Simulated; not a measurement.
Level of theory: DFT PBE, scalar-relativistic, plane waves, PAW. Several structures of Cd₄TeSe₃ were relaxed, and the powder pattern of one of them was computed from 10° to 70° in 2θ (λ = 1.5406 Å; lines under 1 % are left out).

Cu Kα1 powder pattern (kinematic, no thermal factors).
| 2θ (°) | relative intensity |
| --- | --- |
| 18.26 | 1 |
| 23.02 | 100 |
| 23.83 | 2 |
| 24.43 | 56 |
| 26.11 | 69 |
| 29.54 | 3 |
| 33.82 | 38 |
| 38.70 | 6 |
| 40.45 | 89 |
| 44.03 | 83 |
| 47.05 | 14 |
| 47.82 | 53 |
| 48.78 | 12 |
| 49.74 | 2 |
| 51.60 | 1 |
| 53.71 | 10 |
| 57.22 | 2 |
| 61.32 | 30 |
| 62.15 | 2 |
| 63.74 | 11 |
| 65.17 | 10 |
| 68.84 | 18 |
| 69.34 | 9 |

Question: Which structure gives it?
A.

Space group P-43m (No. 215). a = 6.302 Å, b = 6.302 Å, c = 6.302 Å, α = 90.00°, β = 90.00°, γ = 90.00°
```
atom  site  symmetry       x       y       z
  Cd    4e       .3m  0.7416  0.7416  0.2584
  Te    1a      -43m  0.0000  0.0000  0.0000
  Se    3c     -42.m  0.0000  0.5000  0.5000
```

B.

Space group P3m1 (No. 156). a = 4.457 Å, b = 4.457 Å, c = 14.564 Å, α = 90.00°, β = 90.00°, γ = 120.00°
```csv
atom,site,symmetry,x,y,z
Cd,1b,3m.,0.3333,0.6667,0.0061
Cd,1b,3m.,0.3333,0.6667,0.4910
Cd,1c,3m.,0.6667,0.3333,0.2483
Cd,1c,3m.,0.6667,0.3333,0.7645
Te,1b,3m.,0.3333,0.6667,0.6877
Se,1b,3m.,0.3333,0.6667,0.1908
Se,1c,3m.,0.6667,0.3333,0.4331
Se,1c,3m.,0.6667,0.3333,0.9485
```

C.

Space group I-42m (No. 121). a = 6.304 Å, b = 6.304 Å, c = 12.590 Å, α = 90.00°, β = 90.00°, γ = 90.00°
```tsv
atom	site	symmetry	x	y	z
Cd	8i	..m	0.2396	0.2396	0.3707
Te	2a	-42m	0.0000	0.0000	0.0000
Se	2b	-42m	0.5000	0.5000	0.0000
Se	4d	-4..	0.0000	0.5000	0.2500
```

Answer: B. Its strongest line, at 2θ = 23.02°, has d = λ/(2 sin θ) = 3.860 Å and is the (1 0 0) reflection of the conventional P3m1 cell with a = 4.457 Å, c = 14.564 Å. The others have their strongest lines at 24.4° (A); 24.4° (C).

The cells needn't be stable.
